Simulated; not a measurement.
The cell of Yb4ScTl is invented: species swapped into a database cell of TiNbB4 (P6/mmm, No. 191), with Tl on the Ti sites, Sc on the Nb sites and Yb on the B sites. Its size is a rough estimate.

```yaml
crystal:
  lattice:
    - [4.08813, 0.00000, 0.00000]
    - [-2.04406, 3.54042, 0.00000]
    - [0.00000, 0.00000, 8.73957]
  atoms:
    - { symbol: Yb, position: [0.33333, 0.66667, 0.74077] }
    - { symbol: Yb, position: [0.33333, 0.66667, 0.25923] }
    - { symbol: Yb, position: [0.66667, 0.33333, 0.74077] }
    - { symbol: Yb, position: [0.66667, 0.33333, 0.25923] }
    - { symbol: Sc, position: [0.00000, 0.00000, 0.00000] }
    - { symbol: Tl, position: [0.00000, 0.00000, 0.50000] }
```

All numbers below come from an electronic-structure code, DFT PBE, scalar-relativistic, plane waves, PAW. Cutoff 420 eV, Gaussian smearing, Γ-centred meshes. Cell and atoms relax first on a coarse mesh, the cell is then made exact in the group found at 0.06 to 0.08 Å, and last on a converged mesh; the steps can't lower the symmetry of their start. No spin polarisation.

A guess keeps its type if space group and coordination stay and the shape of the cell changes little (axis ratios within about 15 %, angles within 6°); the volume may change.

Q: Will the relaxed cell still be of the starting type?

A: It doesn't keep its type. The symmetry stays P6/mmm (No. 191). The volume per atom grows by 37.2 %, from 21.1 to 28.9 Å³. The shortest distance goes from 2.36 Å (Yb–Yb) to 3.19 Å (Yb–Yb). The ratio c/a of the conventional cell changes by a factor of 0.56. Counting neighbours within 15 % of an atom's shortest distance, the start has Sc 12, Tl 12, Yb 3 and the end Sc 14, Tl 14, Yb 11. In detail, at the end Yb is surrounded by 5 Yb at 3.19–3.31 Å, 3 Sc at 3.58 Å and 3 Tl at 3.59 Å; Sc has 2 Tl at 3.29 Å and 12 Yb at 3.58 Å; Tl is surrounded by 2 Sc at 3.29 Å and 12 Yb at 3.59 Å.

```cif
data_structure
_symmetry_space_group_name_H-M 'P6/mmm'
_symmetry_Int_Tables_number 191
_cell_length_a 5.5184
_cell_length_b 5.5184
_cell_length_c 6.5804
_cell_angle_alpha 90.000
_cell_angle_beta 90.000
_cell_angle_gamma 120.000
_cell_volume 173.54
loop_
_atom_site_label
_atom_site_type_symbol
_atom_site_symmetry_multiplicity
_atom_site_Wyckoff_symbol
_atom_site_fract_x
_atom_site_fract_y
_atom_site_fract_z
_atom_site_occupancy
Yb1 Yb 4 h 0.33333 0.66667 0.75184 1
Sc1 Sc 1 a 0.00000 0.00000 0.00000 1
Tl1 Tl 1 b 0.00000 0.00000 0.50000 1
```

The last run used a 6×6×6 mesh for its 6-atom cell and Gaussian smearing of 0.10 eV. Spin–orbit coupling, which can matter for Tl, is left out. The 4f shell of Yb is treated without a Hubbard U. Trial moments died out on the coarse mesh, so the last step has no spin; another magnetic start might hold. Symmetry constrained the relaxation, so the result can be a saddle point. Another cell of the same search, in P-3m1, lies 28 meV/atom lower, so this cell isn't the stable form at this level.

Wall time of the runs with 6 atoms in the input, where recorded: PBE single point, 1.8 min; PBE cell relaxation (3 runs), 2.2 to 9.3 min each. They ran on one thread of Arm Neoverse V1. Launch command: `dft run input.yaml --threads 1 --pin off --max-ram 2560MiB --backend cpu --events-out ev --progress --plain --runs-dir out`. Each time covers all that its run computed. The hosts were shared, and the program was a development build.
